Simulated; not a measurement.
Level of theory: DFT PBE, scalar-relativistic, plane waves, PAW. Settings: cutoff 420 eV, Γ-centred meshes spaced at most about 0.3 Å⁻¹, and about 0.25 Å⁻¹ or finer for metals (2π included), Gaussian smearing. No spin polarisation.

Each guess is relaxed in cell and atoms at zero pressure, on a coarse mesh first where it starts far from rest and then on a converged one. The steps can't lower the symmetry of the start, but it can rise. Energies are static (0 K, no zero-point motion).

Two unrelaxed guesses for Sc2Ta3O:

A.

```xyz
6
Lattice="2.6156 1.5101 4.2980 -2.6156 1.5101 4.2980 0.0000 -3.0203 4.2980" Properties=species:S:1:pos:R:3 pbc="T T T"
Sc    0.0000    0.0000    1.6076
Sc    0.0000    0.0000   11.2863
Ta   -1.3078   -0.7551    4.2980
Ta    0.0000    1.5101    4.2980
Ta    1.3078   -0.7551    4.2980
O     0.0000    0.0000    6.4469
```

B.

```xyz
6
Lattice="3.3846 0.0000 0.0000 0.0000 3.3846 0.0000 0.0000 0.0000 7.5185" Properties=species:S:1:pos:R:3 pbc="T T T"
Sc    1.6923    0.0000    5.5627
Sc    0.0000    1.6923    1.9558
Ta    1.6923    0.0000    2.8837
Ta    0.0000    1.6923    4.6349
Ta    0.0000    0.0000    0.0000
O     1.6923    1.6923    0.0000
```

Question: Do they relax into the same structure? If not, which is lower?

Answer: No. B ends lower, by 290 meV/atom. A: R-3m at 17.0 Å³/atom → R-3m at 17.0 Å³/atom; B: P-4m2 at 14.4 Å³/atom → P-4m2 at 18.3 Å³/atom. Counting Sc or Ta atoms around O (for each partner element, those within 1.25 times its shortest distance or 1.15 times the sum of covalent radii, where it is the nearest in units of that sum or under 1.3), the end of A has O 6 and the end of B has O 4. End of A. Conventional cell: a = 5.964 Å, c = 9.925 Å. Sc is surrounded by 1 Sc at 2.35 Å, 3 Ta at 2.74 Å, 6 Ta at 3.20 Å, 3 O at 3.48 Å and 3 Sc at 3.58 Å; Ta has 2 O at 2.39 Å, 2 Sc at 2.74 Å, 4 Ta at 2.98 Å, 4 Sc at 3.20 Å and 4 Ta at 3.73 Å; O is surrounded by 6 Ta at 2.39 Å. End of B. Conventional cell: a = 2.982 Å, c = 12.368 Å. Around Sc lie 4 Sc at 2.98 Å, 4 Ta at 3.03 Å, 2 O at 3.25 Å and 2 Ta at 3.25 Å; around Ta on a site of symmetry 2mm lie 8 Ta at 2.98–3.08 Å and 4 Sc at 3.03 Å; around O lie 4 Ta at 2.11 Å, 4 O at 2.98 Å and 4 Sc at 3.25 Å; 1 more site not described.

Ends held by symmetry can be saddle points. Spin–orbit coupling, which can matter for Ta, is left out. A magnetic state wasn't ruled out in cells without spin, among them P-4m2, R-3m.
